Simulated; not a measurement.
**LaF3 (Na3As type): how the settings move a single-point run**

How sensitive is a single-point run of LaF3 (Na3As type) to its settings? A reference run comes first, then five runs with altered input.

Method: reference: DFT PBE, scalar-relativistic, plane waves, PAW.

1 further run of the same task is left out (set aside as unsound or not needed).

## 1. The system as given

It takes space group P6_3/mmc (No. 194, hexagonal). Conventional cell: a = 4.198 Å, b = 4.198 Å, c = 7.385 Å, α = 90.00°, β = 90.00°, γ = 120.00°. La (site symmetry -6m2) has 11 F at 2.42 to 2.73 Å as nearest neighbours. Around F (site symmetry -6m2) lie 3 La at 2.42 Å. F (site symmetry 3m) is surrounded by 4 La at 2.43 to 2.73 Å.

As a file:

```
CELL_PARAMETERS angstrom
4.19815 0.00000 0.00000
-2.09908 3.63570 0.00000
0.00000 0.00000 7.38459
ATOMIC_POSITIONS crystal
La 0.33333 0.66667 0.25000
La 0.66667 0.33333 0.75000
F 0.00000 0.00000 0.25000
F 0.00000 0.00000 0.75000
F 0.33333 0.66667 0.92154
F 0.66667 0.33333 0.42154
F 0.66667 0.33333 0.07846
F 0.33333 0.66667 0.57846
```

## 2. Baseline

input.yaml

```yaml
crystal:
  lattice:
    - [4.1981500115, 1.0e-10, 0.0]
    - [-2.0990750058, 3.6357045589, 0.0]
    - [0.0, 0.0, 7.3845925415]
  atoms:
    - { symbol: La, position: [0.3333333333, 0.6666666667, 0.25] }
    - { symbol: La, position: [0.6666666667, 0.3333333333, 0.75] }
    - { symbol: F, position: [0.0, 0.0, 0.25] }
    - { symbol: F, position: [0.0, 0.0, 0.75] }
    - { symbol: F, position: [0.3333333333, 0.6666666667, 0.9215400707] }
    - { symbol: F, position: [0.6666666667, 0.3333333333, 0.4215400707] }
    - { symbol: F, position: [0.6666666667, 0.3333333333, 0.0784599293] }
    - { symbol: F, position: [0.3333333333, 0.6666666667, 0.5784599293] }
basis:
  ecutwfc: 420
  ecutrho_ratio: 4
kpoints:
  mp_grid: { grid: [8, 8, 4] }
  band_path:
    path:
      - [[0.0, 0.0, 0.0], [0.5, 0.0, 0.0], [0.33333333, 0.33333333, 0.0], [0.0, 0.0, 0.0], [0.0, 0.0, 0.5], [0.5, 0.0, 0.5], [0.33333333, 0.33333333, 0.5], [0.0, 0.0, 0.5]]
      - [[0.5, 0.0, 0.5], [0.5, 0.0, 0.0]]
      - [[0.33333333, 0.33333333, 0.5], [0.33333333, 0.33333333, 0.0]]
    npoints: 14
hamiltonian:
  xc: pbe
scf:
  occupations: { method: gaussian, width: 0.05 }
  n_extra_bands: 25
output:
  forces: true
  stress: true
  eigenvalues: true
  populations: true
  hubbard: { sites: [{ species: La, l: f }] }
  dos: { projected: true, de: 0.02, nscf_kmesh: { grid: [12, 12, 6] } }
  bader: true
  write_density: true
  write_potential: true
  elf: true
  volumetric_format: npy
```

Run with:

```
$ dft run input.yaml --threads 4 --pin off --max-ram 8192MiB --backend cpu --events-out ev --progress --plain --runs-dir out
```

The main lines of its log:

```text
[...]
Basis set: ecut = 420 eV, 2179 PW (Γ), exchange–correlation on 60×60×100 points (8 copies of the dense FFT grid, shifted against one another)
[...]
k-points: 30 of 256
[...]
SCF iter   1: F=—  HF=-17366.703822 eV  |F-HF|=—  |Δ(HF+E_count)|=         —  Δρ=1.66e-3  dr2=1.74e-3  ethr=1.77e-3  ⟨swp⟩=5.0  Hψ=5804  notcnv=0  defer=83
preconditioner: auto → Resta (q_TF=auto, 2.483 Å⁻¹)  ε∞=4.3  [insulator: Δε(μ)=5.822 eV  Ē_g=14.867 eV  σ=0.050 eV  W_gap=1.00  n_scr=34 (ndim 8)  ℏωp=27.1 eV  f_vac=0.061  D(μ)=0.00/eV (n_scr^D=0)  ε∞_Penn≈4.3]
SCF iter   2: F=—  HF=-17366.706300 eV  |F-HF|=—  |Δ(HF+E_count)|=   2.48e-3  Δρ=9.16e-4  dr2=3.50e-4  ethr=2.71e-6  ⟨swp⟩=3.2  Hψ=3470  notcnv=0  defer=124
[...]
SCF iter   6: F=—  HF=-17366.707815 eV  |F-HF|=—  |Δ(HF+E_count)|=   1.12e-6  Δρ=2.04e-5  dr2=3.16e-7  ethr=3.63e-9  ⟨swp⟩=2.0  Hψ=2220  notcnv=0  defer=124
SCF iter   7: F=-17366.707815 eV  HF=-17366.707815 eV  |F-HF|=1.24e-8  |Δ(HF+E_count)|=   7.95e-8  Δρ=3.81e-6  dr2=1.61e-8  ethr=1.56e-10  ⟨swp⟩=13.3  Hψ=11420  notcnv=0
[...]
SCF converged after 7 iterations
Free energy (F): -17366.707815 eV
[...]
E sigma→0 (E₀):  -17366.707815 eV
Fermi energy:    8.770087 eV
[...]
  P = ⅓ Tr σ = 0.0063 GPa (0.063 kbar)
[...]
```

It took 23 s on 4 threads of Arm Neoverse V1, shared host; peak memory 0.73 GiB.

## 3. Changing settings: dispersion d3bj, scf.algorithm direct_min

input.yaml

```yaml
crystal:
  lattice:
    - [4.198150011554, 7.886764868561e-11, 0.0]
    - [-2.099075005845, 3.635704558864, 0.0]
    - [0.0, 0.0, 7.3845925415]
  atoms:
    - { symbol: La, position: [0.3333333333333, 0.6666666666667, 0.25] }
    - { symbol: La, position: [0.6666666666667, 0.3333333333333, 0.75] }
    - { symbol: F, position: [0.0, 0.0, 0.25] }
    - { symbol: F, position: [0.0, 0.0, 0.75] }
    - { symbol: F, position: [0.3333333333333, 0.6666666666667, 0.9215400707] }
    - { symbol: F, position: [0.6666666666667, 0.3333333333333, 0.4215400707] }
    - { symbol: F, position: [0.6666666666667, 0.3333333333333, 0.0784599293] }
    - { symbol: F, position: [0.3333333333333, 0.6666666666667, 0.5784599293] }
basis:
  ecutwfc: 420
  ecutrho_ratio: 4
kpoints:
  mp_grid: { grid: [8, 8, 4] }
hamiltonian:
  xc: pbe
  dispersion: d3bj
scf:
  occupations: { method: gaussian, width: 0.05 }
  algorithm: direct_min
output:
  forces: true
  stress: true
```

Run with:

```
$ dft run input.yaml --threads 4 --pin off --max-ram 8192MiB --backend cpu --events-out ev --progress --plain --runs-dir out
```

The log of the run (excerpt; [...] marks lines left out):

```text
Warning: RAYON_NUM_THREADS=4 ignored (pool sized by the plan → 4); use --threads N
[...]
Pseudopotentials: kind: paw
Pseudopotential: La, paw, valence charge 11, recommended cutoff 420 eV (normal), La.paw
Pseudopotential: F, paw, valence charge 7, recommended cutoff 420 eV (normal), F.paw
Functional definition: PBE
[...]
Crystal: 8 atoms, lattice volume = 112.713 Å³
Basis set: ecut = 420 eV, 2179 PW (Γ), exchange–correlation on 60×60×100 points (8 copies of the dense FFT grid, shifted against one another)
Bands: 40, of which v1, the nominal top of the filled ones, is band 32 counted from 1 (31 counted from 0)
Symmetry: 24 space group operations
Space group: P63/mmc (ITA 194), of the structure as read, at distance tolerance 4.8e-5 Å
k-points: 30 of 256
[...]
SCF iter   1: F=—  HF=-17367.952710 eV  |F-HF|=—  |Δ(HF+E_count)|=         —  Δρ=1.65e-3  dr2=1.75e-3  ethr=1.77e-3  ⟨swp⟩=4.7  Hψ=5347  notcnv=0
[...]
SCF iter   6: F=-17367.960646 eV  HF=-17367.960646 eV  |F-HF|=2.49e-8  |Δ(HF+E_count)|=   3.64e-7  Δρ=6.71e-6  dr2=2.79e-8  ethr=2.57e-10  ⟨swp⟩=3.1  Hψ=2790  notcnv=0
[...]
SCF converged after 6 iterations
Stability not checked: this state was not tested for a lower state beside it, because a direct minimisation reached the state, and no test of it is asked (direct_minimisation; see scf.lower_state_search)
Free energy (F): -17367.960646 eV
[...]
E sigma→0 (E₀):  -17367.960646 eV
Fermi energy:    8.769987 eV
[...]
--- Forces (eV/Å), atoms counted from 1 ---
  atom   1  La    -0.00000000     0.00000000     0.00000000
  atom   2  La     0.00000000     0.00000000     0.00000000
  atom   3  F      0.00000000    -0.00000000     0.00000000
  atom   4  F     -0.00000000     0.00000000     0.00000000
  atom   5  F      0.00000000    -0.00000000     0.00440184
  atom   6  F     -0.00000000     0.00000000     0.00440184
  atom   7  F     -0.00000000     0.00000000    -0.00440184
  atom   8  F      0.00000000    -0.00000000    -0.00440184
[...]
--- Stress (GPa, compression-positive) ---
       -1.773353      -0.000000       0.000000
       -0.000000      -1.773353       0.000000
        0.000000       0.000000      -1.807574
  P = ⅓ Tr σ = -1.7848 GPa (-17.848 kbar)
--- Band table (eV; the first three rows and the last of 30) ---
[...]
```

Run time: 7.9 s. Hardware: 4 threads of Arm Neoverse V1, shared host; peak memory 0.68 GiB.

The energy moves by -156.6 meV/atom, nearly all of it the dispersion term itself (-156.6 meV/atom); that offset belongs to the model and is no gain or loss of stability; the pressure goes from 0.0 to -1.8 GPa.

## 4. Variant: xc revpbe

input.yaml

```yaml
crystal:
  lattice:
    - [4.198150011554, 7.886764868561e-11, 0.0]
    - [-2.099075005845, 3.635704558864, 0.0]
    - [0.0, 0.0, 7.3845925415]
  atoms:
    - { symbol: La, position: [0.3333333333333, 0.6666666666667, 0.25] }
    - { symbol: La, position: [0.6666666666667, 0.3333333333333, 0.75] }
    - { symbol: F, position: [0.0, 0.0, 0.25] }
    - { symbol: F, position: [0.0, 0.0, 0.75] }
    - { symbol: F, position: [0.3333333333333, 0.6666666666667, 0.9215400707] }
    - { symbol: F, position: [0.6666666666667, 0.3333333333333, 0.4215400707] }
    - { symbol: F, position: [0.6666666666667, 0.3333333333333, 0.0784599293] }
    - { symbol: F, position: [0.3333333333333, 0.6666666666667, 0.5784599293] }
basis:
  ecutwfc: 420
  ecutrho_ratio: 4
kpoints:
  mp_grid: { grid: [8, 8, 4] }
hamiltonian:
  xc: revpbe
scf:
  occupations: { method: gaussian, width: 0.05 }
output:
  forces: true
  stress: true
```

Run with:

```
$ dft run input.yaml --threads 4 --pin off --max-ram 8192MiB --backend cpu --events-out ev --progress --plain --runs-dir out
```

The log of the run (excerpt; [...] marks lines left out):

```text
Warning: RAYON_NUM_THREADS=4 ignored (pool sized by the plan → 4); use --threads N
[...]
[... 3 set-up lines as earlier in the session ...]
Functional definition: revPBE
[...]
Crystal: 8 atoms, lattice volume = 112.713 Å³
Basis set: ecut = 420 eV, 2179 PW (Γ), exchange–correlation on 60×60×100 points (8 copies of the dense FFT grid, shifted against one another)
Bands: 40, of which v1, the nominal top of the filled ones, is band 32 counted from 1 (31 counted from 0)
[... 2 set-up lines as earlier in the session ...]
k-points: 30 of 256
[...]
SCF iter   1: F=—  HF=-17389.109396 eV  |F-HF|=—  |Δ(HF+E_count)|=         —  Δρ=4.29e-3  dr2=1.74e-2  ethr=1.77e-3  ⟨swp⟩=4.0  Hψ=4545  notcnv=0
[...]
SCF iter   7: F=-17389.110819 eV  HF=-17389.110819 eV  |F-HF|=1.19e-7  |Δ(HF+E_count)|=   6.99e-7  Δρ=5.42e-6  dr2=4.84e-8  ethr=1.56e-10  ⟨swp⟩=4.5  Hψ=4215  notcnv=0
[...]
SCF converged after 7 iterations
Free energy (F): -17389.110819 eV
[...]
E sigma→0 (E₀):  -17389.110819 eV
Fermi energy:    8.888411 eV
[...]
--- Forces (eV/Å), atoms counted from 1 ---
  atom   1  La    -0.00000000     0.00000000     0.00000000
  atom   2  La     0.00000000    -0.00000000     0.00000000
  atom   3  F      0.00000000    -0.00000000     0.00000000
  atom   4  F     -0.00000000     0.00000000     0.00000000
  atom   5  F      0.00000000    -0.00000000     0.02164820
  atom   6  F     -0.00000000     0.00000000     0.02164820
  atom   7  F     -0.00000000     0.00000000    -0.02164820
  atom   8  F      0.00000000    -0.00000000    -0.02164820
[...]
--- Stress (GPa, compression-positive) ---
        3.139057       0.000000       0.000000
        0.000000       3.139057       0.000000
        0.000000       0.000000       2.922669
  P = ⅓ Tr σ = 3.0669 GPa (30.669 kbar)
```

Run time: 2.3 s. Hardware: 4 threads of Arm Neoverse V1, shared host; peak memory 0.48 GiB.

A change of functional puts the total energy on another scale; the pressure goes from 0.0 to 3.1 GPa, the gap on the mesh goes from 5.81 to 5.78 eV and the largest force goes from 0.00 to 0.02 eV/Å. At this fixed cell a higher pressure means that this functional prefers a larger volume than the reference.

## 5. Changed: xc pbesol, preconditioner none

input.yaml

```yaml
crystal:
  lattice:
    - [4.198150011554, 7.886764868561e-11, 0.0]
    - [-2.099075005845, 3.635704558864, 0.0]
    - [0.0, 0.0, 7.3845925415]
  atoms:
    - { symbol: La, position: [0.3333333333333, 0.6666666666667, 0.25] }
    - { symbol: La, position: [0.6666666666667, 0.3333333333333, 0.75] }
    - { symbol: F, position: [0.0, 0.0, 0.25] }
    - { symbol: F, position: [0.0, 0.0, 0.75] }
    - { symbol: F, position: [0.3333333333333, 0.6666666666667, 0.9215400707] }
    - { symbol: F, position: [0.6666666666667, 0.3333333333333, 0.4215400707] }
    - { symbol: F, position: [0.6666666666667, 0.3333333333333, 0.0784599293] }
    - { symbol: F, position: [0.3333333333333, 0.6666666666667, 0.5784599293] }
basis:
  ecutwfc: 420
  ecutrho_ratio: 4
kpoints:
  mp_grid: { grid: [8, 8, 4] }
hamiltonian:
  xc: pbesol
scf:
  occupations: { method: gaussian, width: 0.05 }
  mixing: { preconditioner: none }
output:
  forces: true
  stress: true
```

Run with:

```
$ dft run input.yaml --threads 4 --pin off --max-ram 8192MiB --backend cpu --events-out ev --progress --plain --runs-dir out
```

The log of the run (excerpt; [...] marks lines left out):

```text
Warning: RAYON_NUM_THREADS=4 ignored (pool sized by the plan → 4); use --threads N
[...]
[... 3 set-up lines as earlier in the session ...]
Functional definition: PBEsol
[...]
Crystal: 8 atoms, lattice volume = 112.713 Å³
Basis set: ecut = 420 eV, 2179 PW (Γ), exchange–correlation on 60×60×100 points (8 copies of the dense FFT grid, shifted against one another)
Bands: 40, of which v1, the nominal top of the filled ones, is band 32 counted from 1 (31 counted from 0)
[... 2 set-up lines as earlier in the session ...]
k-points: 30 of 256
[...]
SCF iter   1: F=—  HF=-17141.576190 eV  |F-HF|=—  |Δ(HF+E_count)|=         —  Δρ=1.63e-2  dr2=1.93e-1  ethr=1.77e-3  ⟨swp⟩=4.0  Hψ=4546  notcnv=0
[...]
SCF iter   7: F=-17141.527364 eV  HF=-17141.527364 eV  |F-HF|=3.62e-8  |Δ(HF+E_count)|=   3.98e-7  Δρ=6.19e-6  dr2=1.87e-8  ethr=1.56e-10  ⟨swp⟩=5.0  Hψ=4582  notcnv=0
[...]
SCF converged after 7 iterations
Free energy (F): -17141.527364 eV
[...]
E sigma→0 (E₀):  -17141.527364 eV
Fermi energy:    8.642688 eV
[...]
--- Forces (eV/Å), atoms counted from 1 ---
  atom   1  La    -0.00000000     0.00000000     0.00000000
  atom   2  La     0.00000000    -0.00000000     0.00000000
  atom   3  F      0.00000000    -0.00000000     0.00000000
  atom   4  F     -0.00000000     0.00000000     0.00000000
  atom   5  F      0.00000000    -0.00000000    -0.00189427
  atom   6  F     -0.00000000     0.00000000    -0.00189427
  atom   7  F     -0.00000000     0.00000000     0.00189427
  atom   8  F      0.00000000    -0.00000000     0.00189427
[...]
--- Stress (GPa, compression-positive) ---
       -5.109605      -0.000000       0.000000
       -0.000000      -5.109605       0.000000
        0.000000       0.000000      -4.880819
  P = ⅓ Tr σ = -5.0333 GPa (-50.333 kbar)
```

Run time: 2.3 s. Hardware: 4 threads of Arm Neoverse V1, shared host; peak memory 0.48 GiB.

After a change of functional the difference of the totals has no physical meaning; the pressure goes from 0.0 to -5.0 GPa. At this fixed cell a lower pressure means that this functional prefers a smaller volume than the reference.

## 6. Changed: occupations.method methfessel_paxton, occupations.width 0.001

input.yaml

```yaml
crystal:
  lattice:
    - [4.198150011554, 7.886764868561e-11, 0.0]
    - [-2.099075005845, 3.635704558864, 0.0]
    - [0.0, 0.0, 7.3845925415]
  atoms:
    - { symbol: La, position: [0.3333333333333, 0.6666666666667, 0.25] }
    - { symbol: La, position: [0.6666666666667, 0.3333333333333, 0.75] }
    - { symbol: F, position: [0.0, 0.0, 0.25] }
    - { symbol: F, position: [0.0, 0.0, 0.75] }
    - { symbol: F, position: [0.3333333333333, 0.6666666666667, 0.9215400707] }
    - { symbol: F, position: [0.6666666666667, 0.3333333333333, 0.4215400707] }
    - { symbol: F, position: [0.6666666666667, 0.3333333333333, 0.0784599293] }
    - { symbol: F, position: [0.3333333333333, 0.6666666666667, 0.5784599293] }
basis:
  ecutwfc: 420
  ecutrho_ratio: 4
kpoints:
  mp_grid: { grid: [8, 8, 4] }
hamiltonian:
  xc: pbe
scf:
  occupations: { method: methfessel_paxton, width: 0.001 }
output:
  forces: true
  stress: true
```

Run with:

```
$ dft run input.yaml --threads 4 --pin off --max-ram 8192MiB --backend cpu --events-out ev --progress --plain --runs-dir out
```

The log of the run (excerpt; [...] marks lines left out):

```text
Warning: RAYON_NUM_THREADS=4 ignored (pool sized by the plan → 4); use --threads N
[...]
[... 4 set-up lines as earlier in the session ...]
[...]
Crystal: 8 atoms, lattice volume = 112.713 Å³
Basis set: ecut = 420 eV, 2179 PW (Γ), exchange–correlation on 60×60×100 points (8 copies of the dense FFT grid, shifted against one another)
Bands: 40, of which v1, the nominal top of the filled ones, is band 32 counted from 1 (31 counted from 0)
[... 2 set-up lines as earlier in the session ...]
k-points: 30 of 256
[...]
SCF iter   1: F=—  HF=-17366.704487 eV  |F-HF|=—  |Δ(HF+E_count)|=         —  Δρ=1.60e-3  dr2=1.57e-3  ethr=1.77e-3  ⟨swp⟩=4.0  Hψ=4550  notcnv=0
[...]
Free energy (F): -17366.707815 eV
[...]
E sigma→0 (E₀):  -17366.707815 eV
Fermi energy:    8.770510 eV
Step filling:    the computed levels leave a gap of 5.8121 eV = 5812.1 smearing widths at the electron count; against every level under it full and every level over it empty, smearing changes F+E_penalty+E_count by +0.00e0 meV and its σ→0 estimate by +0.00e0 meV
[...]
--- Forces (eV/Å), atoms counted from 1 ---
  atom   1  La    -0.00000000     0.00000000     0.00000000
  atom   2  La     0.00000000    -0.00000000     0.00000000
  atom   3  F      0.00000000    -0.00000000     0.00000000
  atom   4  F     -0.00000000     0.00000000     0.00000000
  atom   5  F      0.00000000    -0.00000000     0.00004584
  atom   6  F     -0.00000000     0.00000000     0.00004584
  atom   7  F     -0.00000000     0.00000000    -0.00004584
  atom   8  F      0.00000000    -0.00000000    -0.00004584
[...]
--- Stress (GPa, compression-positive) ---
        0.007496      -0.000000       0.000000
       -0.000000       0.007496       0.000000
        0.000000       0.000000       0.004222
  P = ⅓ Tr σ = 0.0064 GPa (0.064 kbar)
```

Wall time 2.4 s (4 threads of Arm Neoverse V1, shared host); peak memory 0.48 GiB.

The changed input (smearing) leaves the energy the same to the digits printed.

## 7. Variant: mp_grid.grid [5, 5, 3], xc revpbe

input.yaml

```yaml
crystal:
  lattice:
    - [4.198150011554, 7.886764868561e-11, 0.0]
    - [-2.099075005845, 3.635704558864, 0.0]
    - [0.0, 0.0, 7.3845925415]
  atoms:
    - { symbol: La, position: [0.3333333333333, 0.6666666666667, 0.25] }
    - { symbol: La, position: [0.6666666666667, 0.3333333333333, 0.75] }
    - { symbol: F, position: [0.0, 0.0, 0.25] }
    - { symbol: F, position: [0.0, 0.0, 0.75] }
    - { symbol: F, position: [0.3333333333333, 0.6666666666667, 0.9215400707] }
    - { symbol: F, position: [0.6666666666667, 0.3333333333333, 0.4215400707] }
    - { symbol: F, position: [0.6666666666667, 0.3333333333333, 0.0784599293] }
    - { symbol: F, position: [0.3333333333333, 0.6666666666667, 0.5784599293] }
basis:
  ecutwfc: 420
  ecutrho_ratio: 4
kpoints:
  mp_grid: { grid: [5, 5, 3] }
hamiltonian:
  xc: revpbe
scf:
  occupations: { method: gaussian, width: 0.05 }
output:
  forces: true
  stress: true
  write_density: true
  write_potential: true
  elf: true
  volumetric_format: npy
```

Run with:

```
$ dft run input.yaml --threads 4 --pin off --max-ram 8192MiB --backend cpu --events-out ev --progress --plain --runs-dir out
```

The log of the run (excerpt; [...] marks lines left out):

```text
Warning: RAYON_NUM_THREADS=4 ignored (pool sized by the plan → 4); use --threads N
[...]
[... 4 set-up lines as earlier in the session ...]
[...]
Crystal: 8 atoms, lattice volume = 112.713 Å³
Basis set: ecut = 420 eV, 2179 PW (Γ), exchange–correlation on 60×60×100 points (8 copies of the dense FFT grid, shifted against one another)
Bands: 40, of which v1, the nominal top of the filled ones, is band 32 counted from 1 (31 counted from 0)
[... 2 set-up lines as earlier in the session ...]
k-points: 10 of 75
[...]
SCF iter   1: F=—  HF=-17389.109038 eV  |F-HF|=—  |Δ(HF+E_count)|=         —  Δρ=4.28e-3  dr2=1.74e-2  ethr=1.77e-3  ⟨swp⟩=4.0  Hψ=1513  notcnv=0
[...]
SCF iter   7: F=-17389.110429 eV  HF=-17389.110429 eV  |F-HF|=1.28e-7  |Δ(HF+E_count)|=   5.45e-7  Δρ=5.57e-6  dr2=5.22e-8  ethr=1.56e-10  ⟨swp⟩=10.1  Hψ=2947  notcnv=0
[...]
SCF converged after 7 iterations
Free energy (F): -17389.110429 eV
[...]
E sigma→0 (E₀):  -17389.110429 eV
Fermi energy:    8.892749 eV
[...]
--- Forces (eV/Å), atoms counted from 1 ---
  atom   1  La    -0.00000000     0.00000000     0.00000000
  atom   2  La     0.00000000    -0.00000000     0.00000000
  atom   3  F      0.00000000    -0.00000000     0.00000000
  atom   4  F     -0.00000000     0.00000000     0.00000000
  atom   5  F      0.00000000    -0.00000000     0.02166604
  atom   6  F     -0.00000000     0.00000000     0.02166604
  atom   7  F     -0.00000000     0.00000000    -0.02166604
  atom   8  F      0.00000000    -0.00000000    -0.02166604
[...]
--- Stress (GPa, compression-positive) ---
        3.138376       0.000000       0.000000
        0.000000       3.138376       0.000000
        0.000000       0.000000       2.920330
  P = ⅓ Tr σ = 3.0657 GPa (30.657 kbar)
--- Band table (eV; the first three rows and the last of 10) ---
[...]
```

Wall time 1.3 s (4 threads of Arm Neoverse V1, shared host); peak memory 0.44 GiB.

A change of functional puts the total energy on another scale; the pressure goes from 0.0 to 3.1 GPa and the largest force goes from 0.00 to 0.02 eV/Å. The k-point mesh changed too.

## 8. All runs together

```tsv
run	ending	energy change	pressure (GPa)	gap (eV)	force (eV/Å)	cycles	time
reference	converged	0	0.0	5.81	0.00	7	23 s
1: dispersion d3bj, scf.algorithm direct_min	converged	-156.6 meV/atom (offset of the dispersion model)	-1.8	5.81	0.00	6	7.9 s
2: xc revpbe	converged	not comparable	3.1	5.78	0.02	7	2.3 s
3: xc pbesol, preconditioner none	converged	not comparable	-5.0	5.81	0.00	7	2.3 s
4: occupations.method methfessel_paxton, occupations.width 0.001	converged	0.0 meV/atom (σ→0)	0.0	5.81	0.00	7	2.4 s
5: mp_grid.grid [5, 5, 3], xc revpbe	converged	not comparable	3.1	5.79	0.02	7	1.3 s
```

Times don't compare one to one where runs were asked for different outputs or read a saved state (see the inputs); cycles may leave out searches for a lower state.

Residual by cycle in the longest SCF loop of each run; runs are numbered as in the table. The quantity is the density residual dr2, in eV.

```tsv
cycle	reference	run 1	run 2	run 3	run 4	run 5
1	0.00174	0.00175	0.0174	0.193	0.00157	0.0174
2	3.5e-4	0.00438	0.00128	0.0707	3.0e-4	0.00128
3	1.0e-4	2.4e-4	5.3e-4	6.0e-4	9.2e-5	5.3e-4
4	6.6e-6	9.5e-6	1.0e-5	7.0e-5	5.8e-6	9.6e-6
5	2.3e-6	1.3e-6	4.5e-6	2.5e-5	1.8e-6	3.3e-6
6	3.2e-7	2.8e-8	4.1e-7	6.9e-7	1.5e-7	4.6e-7
7	1.6e-8	-	4.8e-8	1.9e-8	1.6e-8	5.2e-8
```

**Reading.** «occupations.method methfessel_paxton, occupations.width 0.001» leaves the energy as it was. The gap of the reference lacks spin-orbit coupling, though the cell holds La.
